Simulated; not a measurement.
# A series in volume ratio on LaSi

All results are calculated. Plane-wave density functional theory, PAW datasets, Gaussian smearing 0.05 eV: equation of state, the given cell scaled in volume with shape and atoms relaxed at each volume.

The cell before it is scaled or strained (space group Cmcm, No. 63):
```
cell vectors (Å)
   2.2498    -5.5824     0.0000
   2.2498     5.5824     0.0000
   0.0000     0.0000     3.9394
atoms (fractions of the cell vectors)
La  0.85830  0.14170  0.25000
La  0.14170  0.85830  0.75000
Si  0.56750  0.43250  0.25000
Si  0.43250  0.56750  0.75000
```

Settings of every row: paw set soft_2; functional PBEsol; spin treatment none; moment partition spheres; spin axis none; wave cutoff 420 eV; k mesh 8x8x8; symmetry use detected.

Atom hubbard u: 0 on all atoms.

Limits: the cell comes from a prototype or a list of computed structures and needn't be the stable phase.

| row | volume ratio | V (Å³/atom) | energy above given cell (meV per atom) | pressure (GPa) |
| --- | --- | --- | --- | --- |
| 1 | 0.96 | 23.749 | 8.95 | 3.069 |
| 2 | 0.98 | 24.244 | ? | ? |
| 3 | 1 | 24.738 | 0 | -0.001 |
| 4 | 1.02 | 25.233 | 2.02 | -1.282 |
| 5 | 1.04 | 25.728 | 7.78 | -2.479 |

Question: what energy above given cell and pressure should row 2 give?

Worked fit of energy above given cell. Take u = (V_r/V)^(2/3) − 1 with V_r = 24.986 Å³ an atom, which is twice the finite (Eulerian) strain; such expansions in the strain, on which the Birch-Murnaghan equation of state is built, carry the rest volume and the bulk modulus. The shown rows have u = 0.03443, 0.00667, -0.00654, -0.01932. Least squares give energy above given cell = 0.514 − 152.99 × u + 11558.7 × u² meV per atom; a straight line predicts inner rows, each left out in turn, worse (root mean square 5.1 against 0.022 meV per atom). The rows lie off it by 0.00, -0.01, 0.01, 0.00. Its lowest point lies at u = 0.0066, or V = 24.74 Å³ an atom, and the curvature there gives the bulk modulus with shape and atoms relaxed, B = (4/9)(1 + u)² E″(u)/V = 67.4 GPa. The withheld row has u = 0.0203, so the fit gives 0.514 − 152.99 × (0.0203) + 11558.7 × (0.0203)² = 2.17 meV per atom.

The calculation gave 2.08 meV per atom. The fit lies 0.09 meV per atom (4.3 % of the value, 1 % of the column's range) above it; its largest miss of a shown row is 0.01 meV per atom.

Worked fit of pressure. Take u = (V_r/V)^(2/3) − 1 with V_r = 24.986 Å³ an atom, which is twice the finite (Eulerian) strain; such expansions in the strain, on which the Birch-Murnaghan equation of state is built, carry the rest volume and the bulk modulus. The shown rows have u = 0.03443, 0.00667, -0.00654, -0.01932. Least squares give pressure = −0.6619 + 98.977 × u + 271.09 × u² GPa; a straight line predicts inner rows, each left out in turn, worse (root mean square 0.12 against 0.032 GPa). The rows lie off it by 0.002, -0.011, 0.016, -0.006 (root mean square 0.01 GPa). The pressure vanishes at u = 0.0066, or V = 24.74 Å³ an atom, and there the bulk modulus with shape and atoms relaxed is B = −V dP/dV = (2/3)(1 + u) dP/du = 68.8 GPa. The withheld row has u = 0.0203, so the fit gives −0.6619 + 98.977 × (0.0203) + 271.09 × (0.0203)² = 1.459 GPa.

The calculation gave 1.441 GPa. The fit lies 0.018 GPa (1.2 % of the value, 0.32 % of the column's range) above it; its largest miss of a shown row is 0.016 GPa.

Wall time of the runs with 4 atoms in the input, where recorded: PBEsol single point, 28 s; PBEsol fixed-volume relaxation (4 runs), 29 to 33 s each. They ran on 4 threads (processor not recorded). This isn't a like-for-like benchmark. The program was a development build.
